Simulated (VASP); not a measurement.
**Static calculation, EuCl2**

System: EuCl₂, 6 atoms in the cell.

VASP input. INCAR
```
ISMEAR = -1
SIGMA = 0.05
ISIF = 2
METAGGA = R2SCAN
LASPH = .TRUE.
ISPIN = 2
MAGMOM = 1*7 1*-7 4*0
NBANDS = 58
LMAXMIX = 6
NELM = 200
LREAL = .FALSE.
EDIFF = 1E-9
ALGO = Normal
LMIXTAU = .TRUE.
PREC = Accurate
ENCUT = 1000
ISTART = 1
ICHARG = 0
ADDGRID = .TRUE.
GGA_COMPAT = .FALSE.
NELMIN = 4
LORBIT = 11
```

KPOINTS
```
mesh
0
Gamma
4 4 3
0 0 0
```

POSCAR
```
EuCl2
1.0
     4.921463    0.000000    0.000000
     0.000000    4.921463    0.000000
     0.000000    0.000000    6.960000
Eu Cl
2 4
Direct
  0.000000 0.000000 0.000000
  0.500000 0.500000 0.500000
  0.000000 0.500000 0.250000
  0.500000 0.000000 0.250000
  0.000000 0.500000 0.750000
  0.500000 0.000000 0.750000
```

Potentials (PBE.64), in the order of POSCAR: Eu_h Cl_GW

The WAVECAR comes from an earlier, cheaper step on the same cell.

Output, in brief

```yaml
Pressure: -0.33 GPa
Free_energy_TOTEN: -119.7752 eV
Energy_σ→0: -119.7752 eV
Smearing_term_TS: 0.0 meV/atom
Net_moment: 0.00 μB
Gap_on_the_mesh: 1.38 eV
Valence_electrons: 62
Irreducible_k-points: 12
```

Stress tensor in GPa, compression positive:
```
-0.33  0.00  0.00
 0.00 -0.33  0.00
 0.00  0.00 -0.34
```

VASP prints the stress at a fixed plane-wave basis, so it holds the Pulay stress of this cutoff.

A gap read on the mesh is an upper bound of this method's gap, since the mesh can miss a band edge. The cell is a model and need not be the structure known for this compound. The k-mesh is modest, so these values aren't fully converged in k. Spin–orbit coupling is left out; with heavy elements it can shift the gap and split levels by tenths of an eV. With an open f shell the self-consistent state may not be the lowest one. Potentials made with PBE were used with another functional. Semilocal functionals give gaps that mostly lie well below measured ones.

Time and hardware: the VASP run behind this (6 atoms in its input) needed 90 min on one MPI rank (processor not recorded). Launch command: `vasp_std`. The host was shared, so the time is rough.
